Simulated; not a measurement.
Theory: DFT PBE, scalar-relativistic, plane waves, PAW. Settings of the last relaxation (7-atom cell): 420 eV, 6×6×6 k points, Gaussian smearing of 0.02 eV, no spin polarisation.

Formation energies are uncorrected and count from the elements' standard states at the same level.

Question: Give a relaxed trial structure of a tetragonal semiconductor that holds F and 2 more elements, with a gap near 0.9 eV, a formation energy near −1.22 eV/atom and a density near 3.5 g/cm³, in a cell of 7 atoms. Its symmetry should be I4/mmm (No. 139).

Answer: WBr4F2, space group I4/mmm (No. 139). W has 2 F at 1.87 Å and 4 Br at 2.46 Å; Br is surrounded by 1 W at 2.46 Å; F has 1 W at 1.87 Å.

```xyz
7
Lattice="-3.8739 3.8739 4.2345 3.8739 -3.8739 4.2345 3.8739 3.8739 -4.2345" Properties=species:S:1:pos:R:3 pbc="T T T"
W     0.0000    0.0000    0.0000
Br    2.1313   -2.1313    4.2345
Br   -2.1313    2.1313    4.2345
Br    2.1313    2.1313    4.2345
Br    1.7425    1.7425    0.0000
F     0.0000    0.0000    6.5976
F     0.0000    0.0000    1.8713
```

The volume per atom is 36.3 Å³ and the density is 3.5 g/cm³. The energy over the elements is −1.223 eV/atom and the gap on the 6×6×6 mesh of the 7-atom cell is 0.87 eV.

The structure comes from a proposed guess, relaxed at this level; another structure or a mixture of phases may lie lower. The answer needn't be unique; the calculation gave this one.

No dispersion correction is applied, so the spacing and binding between layers, chains or molecules are poorly described. Spin–orbit coupling, which can matter for W, is left out. Kohn–Sham gaps at this level usually fall short of measured ones. The reference form of Br is held partly by dispersion forces, which this level lacks. A later test with randomly moved atoms came back to the same energy, though modes that don't fit the test's cell weren't probed.

Timing: 3 of the runs behind this (PBE cell relaxation; inputs of 7 atoms) took 64 s to 6.2 min of wall time each, on one thread of Intel Xeon at 2.5 GHz (Skylake/Cascade Lake). Launch command: `dft run input.yaml --threads 1 --pin off --max-ram 2560MiB --backend cpu --events-out ev --progress --plain --runs-dir out`. The hosts were shared, so the times are rough. The program was a development build.
